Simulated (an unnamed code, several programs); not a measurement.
ZnCdTe2 as one 4-atom ordering (P3m1) on the wurtzite lattice, relaxed with PBE in the unnamed code (plane waves, PAW): space group P3m1 (No. 156), trigonal; conventional cell a = 4.510 Å, c = 7.455 Å, 32.83 Å³ an atom. Around Zn lie 4 Te at 2.68–2.73 Å; around Cd lie 4 Te at 2.82–2.86 Å; around Te lie 1 Zn at 2.68 Å and 3 Cd at 2.82 Å; around Te lie 3 Zn at 2.73 Å and 1 Cd at 2.86 Å. The cell was then scaled with its shape and fractional coordinates held, which makes it stiffer than a relaxed compression. Note: simulated data, non-magnetic, for a generated structure that need not be the stable one.

```
V (Å³/atom)  E (meV/atom)
     30.860         15.94
     31.845          3.74
     32.830          0.00
     34.800         12.78
```

**Question.** Pass a cubic E = c₀ + c₁u + c₂u² + c₃u³, with u = V − 32.584 Å³, through these points.

**Answer.** c₀ = 0.21, c₁ = -1.797, c₂ = 3.865, c₃ = -0.2232 (meV and Å³).

**Question.** Where is the minimum, and what bulk modulus follows?

**Answer.** dE/du = 0 at u = +0.237, so V₀ = 32.82 Å³. B = V₀ d²E/dV² = 32.82 × (2c₂ + 6c₃u) = 32.82 × 7.412 = 243 meV/Å³, and 1 meV/Å³ is 0.16022 GPa: 39 GPa. A third-order Birch-Murnaghan fit to all five points gives 32.83 Å³ and 39 GPa.

**Question.** Predict the energy and the pressure at the withheld volume, 33.815 Å³.

**Answer.** With u = +1.231: E ≈ 3.44 meV and P = −dE/dV ≈ -1.07 GPa. The run gives 3.39 meV and, from its stress, -1.07 GPa.

Time and hardware: 5 of the runs behind this (PBE single point; inputs of 4 atoms) took 4.7 to 5.3 s of wall time each (median 4.8 s), on 2 threads of Arm Neoverse V2. Launch command: `dft run input.yaml --threads 2 --pin off --max-ram 2764MiB --backend cpu --events-out ev --progress --plain --runs-dir out`. The hosts were shared, so the times are rough. The unnamed code was a development build.
